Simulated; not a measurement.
HgF2 built on the fluorite prototype, relaxed with r2SCAN, was run in a PAW code under altered settings. All numbers are computed, without spin polarisation but where a row says otherwise.

```xyz
3
Lattice="0.0000 2.7733 2.7733 2.7733 0.0000 2.7733 2.7733 2.7733 0.0000" Properties=species:S:1:pos:R:3 pbc="T T T"
Hg    0.0000    0.0000    0.0000
F     1.3867    1.3867    1.3867
F     4.1600    4.1600    4.1600
```

The base run's other keys:
```yaml
kpoints:
  mp_grid: { grid: [4, 4, 4] }
hamiltonian:
  xc: hse06
scf:
  occupations: { method: fixed }
  n_extra_bands: 4
```

It takes 13 iterations with 869 plane waves at 420 eV and 8 k points, and leaves a mean stress of +1.02 GPa. The gap over this mesh is 2.900 eV.

Outcomes, with energy and stress as changes against the base:
```csv
setting,outcome,ΔF (meV/atom),Δ mean stress (GPa),gap on the mesh (eV),iterations
"PBE hybrid, exx coeff 0.75, unscreened",converged,–,-6.4,9.688,23
"PBE hybrid, exx coeff 0.3, omega 0.2078 1/Å",converged,–,-0.7,3.321,15
"PBE hybrid, exx coeff 0.15, omega 0.1 1/Å",converged,–,+1.4,2.298,13
"PBE hybrid, exx coeff 1.5, omega 0.5 1/Å",refused,–,–,–,–
basis.ecutwfc: 350,"converged, warned",+58,0.0,2.898,14
basis.ecutrho_ratio: 8,converged,0.0,0.0,2.900,13
```
A dash marks a value that wasn't obtained or can't be compared. Stress is positive in compression.

- PBE hybrid, exx coeff 0.75, unscreened. That is 75 % exact exchange, at all ranges, against HSE06's 25 % screened at 0.208 1/Å. The mean stress moves by -6.4 GPa and the gap on the mesh by +6.788 eV (to 9.688). Totals of different functionals aren't comparable.
- PBE hybrid, exx coeff 0.3, omega 0.2078 1/Å. That is 30 % exact exchange, screened with ω = 0.2078 1/Å, against HSE06's 25 % screened at 0.208 1/Å. The mean stress moves by -0.7 GPa and the gap on the mesh by +0.421 eV (to 3.321). Totals of different functionals aren't comparable.
- PBE hybrid, exx coeff 0.15, omega 0.1 1/Å. That is 15 % exact exchange, screened with ω = 0.1 1/Å, against HSE06's 25 % screened at 0.208 1/Å. The mean stress moves by +1.4 GPa and the gap on the mesh by -0.602 eV (to 2.298). Totals of different functionals aren't comparable. The program warns that on this mesh the truncation of the exchange isn't bounded, so part of the change can be an error of the mesh.
- PBE hybrid, exx coeff 1.5, omega 0.5 1/Å. It is rejected at once. Error: invalid value for `hamiltonian.xc.exx.coeff`: must be finite and in (0, 1]; got 1.5
- basis.ecutwfc: 350. 609 plane waves in place of 869. The free energy moves by +58 meV an atom, the mean stress by 0.0 GPa and the gap on the mesh by -0.002 eV (to 2.898). The basis is too small: these are errors of the cutoff. Warned: cutoff below recommended.

Within 1 meV an atom, 0.1 GPa and 0.005 eV of the base stay: basis.ecutrho_ratio: 8.

Spin-orbit coupling is left out; in compounds of Pb, Bi, Tl or Hg it can lower a gap by up to about 1 eV, split its edges or invert the bands.

The program warns that its thresholds are loose for a hybrid's stress.

The meshes of the hybrids are coarse, so their gaps aren't converged to the digits shown.

Cost: 6 of the runs behind this (inputs of 3 atoms) took 9.1 to 14 s of wall time each (median 13 s), on 4 threads (processor not recorded). Among them: HSE06 single point, 12 s. Launch command: `dft run input.yaml --threads 4 --pin off --max-ram 3686MiB --backend cpu --events-out ev --progress --plain --runs-dir out`. The program was a development build.
